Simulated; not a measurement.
**Relaxing potassium (dhcp)**

Method: DFT, PBE, plane waves (420 eV) with PAW, scalar-relativistic.

k-point mesh 8×8×2, Fermi-Dirac smearing 0.1 eV, no spin polarisation. Cell and atoms relax.

Starting structure:

```cif
data_structure
_symmetry_space_group_name_H-M 'P 1'
_symmetry_Int_Tables_number 1
_cell_length_a 4.6549
_cell_length_b 4.6549
_cell_length_c 15.2030
_cell_angle_alpha 90.000
_cell_angle_beta 90.000
_cell_angle_gamma 120.000
_cell_volume 285.29
loop_
_atom_site_label
_atom_site_type_symbol
_atom_site_fract_x
_atom_site_fract_y
_atom_site_fract_z
_atom_site_occupancy
K1 K 0.00000 0.00000 0.00000 1
K2 K 0.00000 0.00000 0.50000 1
K3 K 0.33333 0.66667 0.25000 1
K4 K 0.66667 0.33333 0.75000 1
```

Q: The pressure at the start is 0.1 GPa. By how much does the volume change?

A: From 71.32 to 74.06 Å³ per atom, 3.8 %. The final cell has a = 4.716 Å, c = 15.384 Å (c/a = 3.262).

Q: How much energy does the relaxation gain?

A: 1.3 meV per atom.

Path of the relaxation (the plane waves are chosen anew near the end, which can shift the energy a little):

```tsv
step	E − E(final) (meV/atom)	V (Å³/atom)	P (GPa)	max force (eV/Å)
0	1.30	71.323	0.15	0.000
1	0.97	71.702	0.13	0.000
2	0.01	74.062	0.01	0.000
3	0.00	74.062	0.01	0.000
```

Cost: the PBE relaxation behind this (4 atoms in its input) needed 30 s of wall time on one thread of Intel Xeon Platinum 8259CL (Skylake/Cascade Lake). Command: `dft run input.yaml --threads 1 --pin off --max-ram 3584MiB --backend cpu --events-out ev --progress --plain --runs-dir out`. The host was shared, so the time is rough. The program was a development build.
